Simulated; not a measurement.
Molecular dynamics on a 2×2×2 supercell (24 atoms) of PdS2 (CdI2 type), relaxed with r2SCAN+rVV10. Forces come from PBEsol: a Nosé-Hoover thermostat at fixed volume, 450 K, steps of 3 fs. Classical nuclei, no spin polarisation; a few dozen steps show the first response, not equilibrium. The structure comes from a prototype and may be hypothetical.

```yaml
crystal:
  lattice:
    - [7.1195409005, -1.0e-10, 0.0]
    - [-3.5597704502, 6.1657032831, 0.0]
    - [0.0, 0.0, 9.5331404926]
  atoms:
    - { symbol: Pd, position: [0.0, 0.0, 0.0] }
    - { symbol: S, position: [0.1666666667, 0.3333333333, 0.1291268107] }
    - { symbol: S, position: [0.3333333333, 0.1666666667, 0.3708731893] }
    - { symbol: Pd, position: [0.0, 0.0, 0.5] }
    - { symbol: S, position: [0.1666666667, 0.3333333333, 0.6291268107] }
    - { symbol: S, position: [0.3333333333, 0.1666666667, 0.8708731893] }
    - { symbol: Pd, position: [0.0, 0.5, 0.0] }
    - { symbol: S, position: [0.1666666667, 0.8333333333, 0.1291268107] }
    - { symbol: S, position: [0.3333333333, 0.6666666667, 0.3708731893] }
    - { symbol: Pd, position: [0.0, 0.5, 0.5] }
    - { symbol: S, position: [0.1666666667, 0.8333333333, 0.6291268107] }
    - { symbol: S, position: [0.3333333333, 0.6666666667, 0.8708731893] }
    - { symbol: Pd, position: [0.5, 0.0, 0.0] }
    - { symbol: S, position: [0.6666666667, 0.3333333333, 0.1291268107] }
    - { symbol: S, position: [0.8333333333, 0.1666666667, 0.3708731893] }
    - { symbol: Pd, position: [0.5, 0.0, 0.5] }
    - { symbol: S, position: [0.6666666667, 0.3333333333, 0.6291268107] }
    - { symbol: S, position: [0.8333333333, 0.1666666667, 0.8708731893] }
    - { symbol: Pd, position: [0.5, 0.5, 0.0] }
    - { symbol: S, position: [0.6666666667, 0.8333333333, 0.1291268107] }
    - { symbol: S, position: [0.8333333333, 0.6666666667, 0.3708731893] }
    - { symbol: Pd, position: [0.5, 0.5, 0.5] }
    - { symbol: S, position: [0.6666666667, 0.8333333333, 0.6291268107] }
    - { symbol: S, position: [0.8333333333, 0.6666666667, 0.8708731893] }
kpoints:
  mp_grid: { grid: [3, 3, 2] }
hamiltonian:
  xc: pbesol
scf:
  occupations: { method: fermi_dirac, width: 0.039 }
md:
  ensemble: nvt_nose_hoover
  temperature: 450
  timestep: 3.0
  n_steps: 30
  initial_velocities: maxwell_boltzmann
  seed: 6462
```

Command: `dft run input.yaml --threads 4 --pin off --max-ram 3686MiB --backend cpu --events-out ev --progress --plain --runs-dir out`. It ended after 7.7 min on 4 threads of AMD EPYC (Zen 3) (shared host); peak host memory 1.8 GiB.

```
step  t (fs)  T (K)  free energy F from step 0 (meV/atom)  kinetic energy (meV/atom)  largest force (eV/Å)
   0       0    450                                   0.0                       55.7                  0.07
   1       3    442                                   1.0                       54.8                  0.36
   2       6    416                                   4.2                       51.6                  0.70
   3       9    376                                   9.3                       46.5                  1.02
   4      12    324                                  15.8                       40.1                  1.31
   5      15    265                                  23.1                       32.9                  1.57
   6      18    207                                  30.4                       25.6                  1.79
   7      21    155                                  37.0                       19.2                  1.98
   8      24    114                                  42.1                       14.2                  2.10
   9      27     89                                  45.3                       11.1                  2.15
  10      30     82                                  46.3                       10.1                  2.13
  11      33     91                                  45.2                       11.3                  2.06
  12      36    115                                  42.3                       14.2                  1.97
  13      39    149                                  38.3                       18.4                  1.86
  14      42    188                                  33.7                       23.2                  1.72
  15      45    227                                  29.1                       28.1                  1.58
  16      48    262                                  25.2                       32.4                  1.46
  17      51    289                                  22.4                       35.8                  1.36
  18      54    307                                  20.8                       38.0                  1.30
  19      57    314                                  20.5                       38.9                  1.28
```

The temperature starts at 450 K, is lowest at step 10 (82 K, 30 fs) and ends at 314 K. The thermostat hasn't had time to restore it. The atoms start on their lattice sites with kinetic energy alone, so much of it first passes into potential energy. By the last step the atoms have moved 0.10 Å in the root mean square, the drift of the whole cell taken out, 0.20 Å at most. The job's limit cut the run after 19 of 30 steps.

Positions (Å) and forces (eV/Å) at step 19:
```
Pd   0.024   0.083   0.078    -0.095  -0.562  -0.551
S   -0.031   2.146   1.307     0.211  -0.323  -0.091
S    1.793   0.959   3.496     0.079   0.270  -0.031
Pd  -0.058  -0.003   4.653     0.194   0.001   0.338
S    0.002   2.065   5.931    -0.025  -0.343  -0.035
S    1.786   1.017   8.344    -0.002   0.264   0.110
Pd  -1.873   3.020   0.134     0.713   0.640  -0.853
S   -1.834   5.090   1.309     0.288   0.224  -0.160
S    0.064   4.133   3.558    -0.213  -0.128  -0.136
Pd  -1.765   3.099   4.728    -0.052   0.262  -0.458
S   -1.836   5.166   5.896     0.211  -0.044   0.200
S    0.051   4.124   8.293    -0.434  -0.112   0.389
Pd   3.553   0.008   0.009     0.183  -0.751  -0.124
S    3.461   1.918   1.338     0.140   0.655  -0.182
S    5.283   1.078   3.449     0.384  -0.224   0.319
Pd   3.602   0.020   4.772    -0.488  -0.245  -0.312
S    3.615   2.084   5.960    -0.150  -0.096   0.065
S    5.395   1.064   8.268    -0.273  -0.063   0.615
Pd   1.807   3.085   0.031    -0.335  -0.053  -0.081
S    1.825   5.149   1.159    -0.334   0.152   0.507
S    3.561   4.088   3.417     0.033   0.070   0.432
Pd   1.822   3.022   4.718    -0.135   0.502   0.074
S    1.771   5.109   5.984     0.171  -0.059  -0.207
S    3.595   4.135   8.375    -0.069  -0.039   0.171
```
